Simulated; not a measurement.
All numbers below come from DFT PBE, scalar-relativistic, plane waves, PAW. All cells share a 420 eV cutoff and Γ-centred k meshes spaced about 0.3 Å⁻¹ or finer (0.25 for metals, 2π included). No spin polarisation.

These are static total energies at zero pressure.

Two forms of Cs2ScCd2 were relaxed alike.

A.

```
CELL_PARAMETERS angstrom
4.15436 0.00000 0.00000
0.00000 4.15436 0.00000
0.00000 0.00000 12.72380
ATOMIC_POSITIONS crystal
Cs 0.00000 0.00000 0.78556
Cs 0.00000 0.00000 0.21444
Sc 0.00000 0.00000 0.50000
Cd 0.50000 0.50000 0.00000
Cd 0.50000 0.50000 0.50000
```

B.

```
CELL_PARAMETERS angstrom
1.96577 -13.50059 0.00000
1.96577 13.50059 0.00000
0.00000 0.00000 3.91023
ATOMIC_POSITIONS crystal
Cs 0.15630 0.84370 0.00000
Cs 0.84370 0.15630 0.00000
Sc 0.00000 0.00000 0.00000
Cd 0.44480 0.55520 0.50000
Cd 0.55520 0.44480 0.50000
```

Problem. Which is lower in energy, and by how much?

Solution. B is lower, by 192 meV/atom. A has space group P4/mmm (No. 123), 43.9 Å³/atom and no gap on its mesh; B has space group Cmmm (No. 65), 41.5 Å³/atom and no gap. Counting all near atoms (those within 1.25 times the shortest distance at each site; a plus sign parts nearer from farther groups; a slash parts the counts of unlike sites), A has Cs 1+8, Sc 4+2, Cd 4/12 and B has Cs 9, Sc 8+4, Cd 5. The denser one is the lower, and pressure would at first widen the difference. Even the lower one lies +0.06 eV/atom against the reference forms of the elements (uncorrected), so neither is stable at this level. In A, Cs is surrounded by 1 Sc at 3.63 Å, 4 Cd at 4.01 Å, 4 Cs at 4.15 Å and 4 Cd at 4.67 Å; around Sc lie 4 Cd at 2.94 Å and 2 Cs at 3.63 Å; Cd on its first site is surrounded by 8 Cs at 4.01 Å and 4 Cd at 4.15 Å; 1 more site not described. In B, Cs is surrounded by 4 Cd at 3.89 Å, 4 Cs at 3.91–3.93 Å and 1 Sc at 4.22 Å; Sc has 8 Cd at 3.15 Å, 4 Sc at 3.91–3.93 Å and 2 Cs at 4.22 Å; Cd is surrounded by 1 Cd at 2.98 Å, 4 Sc at 3.15 Å, 4 Cs at 3.89 Å and 4 Cd at 3.91–3.93 Å. Both come from trial cells of a structure search.

Trial moments fell under 0.15 μB along the way in P4/mmm and Cmmm; another start might hold them. With atoms moved at random, B came back. A had no clear such test and can be a saddle point.

Wall-clock times, where recorded: PBE single point (2 runs, 5 atoms), 21 to 37 s each on one thread; PBE cell relaxation (2 runs, 5 atoms), 1.8 to 5 min each on one thread; PBE phonon run, 6.5 min on 3 threads. They ran on Intel Xeon Platinum 8488C (Sapphire Rapids). Launch command of the longest: `dft run input.yaml --threads 3 --pin off --max-ram 7680MiB --backend cpu --events-out ev --progress --plain --runs-dir out`. This isn't a like-for-like benchmark. The hosts were shared, so the times are rough. The program was a development build.
